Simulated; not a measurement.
All numbers below come from an electronic-structure code, DFT PBE, scalar-relativistic, plane waves, PAW. All cells share a 420 eV cutoff and Γ-centred k meshes spaced about 0.3 Å⁻¹ or finer (0.25 for metals, 2π included). No spin polarisation.

Relaxed structures of SrAl2O5, with energies over the first row. Coordination counts O atoms around Al and Sr (those within 1.25 times the shortest such distance or 1.15 times the sum of covalent radii, 1.27 where that leaves under three; a plus sign parts nearer from farther groups).

| # | form | sites | V (Å³/atom) | coordination | ΔE (meV/atom) |
| --- | --- | --- | --- | --- | --- |
| 1 | Pmmn | Sr 2b; Al 4e; O 4e, 2a, 4e | 13.8 | Sr 6+2, Al 5 | 0 |
| 2 | Cmcm | Sr 4c; Al 8f; O 8f, 8f, 4c | 13.6 | Sr 6, Al 5 | 117 |

A further structure, relaxed alike:

```
Sr Al O
1.0
    -2.22028    4.64645    2.47903
     2.22028   -4.64645    2.47903
     2.22028    4.64645   -2.47903
Sr Al O
1 2 5
Cartesian
  0.0000 0.0000 4.2817
  2.2203 -1.6709 2.0825
  2.2203 1.6709 2.0825
  0.0000 4.6465 0.2416
  3.3371 1.8759 0.6319
  1.1035 1.8759 0.6319
  1.1168 2.7705 3.1110
  -1.1168 2.7705 3.1110
```

**Question.** Where does it fall in the ranking, and at what energy?

**Answer.** It is the highest, 215 meV/atom above row 1, with space group Imm2 (No. 44) and 12.8 Å³/atom. Counting O atoms around Al and Sr, this cell has Sr 6, Al 5 and row 1 has Sr 6+2, Al 5. Row 1 holds O–O pairs (shortest 1.51 Å, as in peroxide); in this cell the shortest O–O distance is 2.21 Å. Sr is surrounded by 4 O at 2.54 Å, 2 O at 2.71 Å, 2 Al at 2.99 Å and 4 O at 3.21 Å; Al is surrounded by 5 O at 1.79–1.87 Å and 1 Sr at 2.99 Å; O on a site of symmetry mm2 has 2 Al at 1.79 Å and 2 Sr at 2.71 Å; around O on a site of symmetry 1 lie 2 Al at 1.84–1.87 Å, 2 O at 2.21–2.23 Å, 1 Sr at 2.54 Å, 2 O at 2.64 Å, 2 O at 3.01–3.02 Å and 1 Sr at 3.21 Å.

A magnetic state wasn't ruled out in cells without spin, among them Imm2. With atoms moved at random, row 1 came back. Row 2 and the further cell had no clear such test and can be saddle points.

Wall time of the runs, where recorded: PBE single point (2 runs, 8 atoms), 15 to 18 s each on one thread; PBE cell relaxation (3 runs, 8 to 16 atoms), 45 s to 3.5 min each on one thread; PBE phonon run, 5 min on 3 threads. They ran on Intel Xeon 6975P-C (Granite Rapids). Launch command of the longest: `dft run input.yaml --threads 3 --pin off --max-ram 7680MiB --backend cpu --events-out ev --progress --plain --runs-dir out`. Each time covers all that its run computed. The hosts were shared with other jobs. The program was a development build.
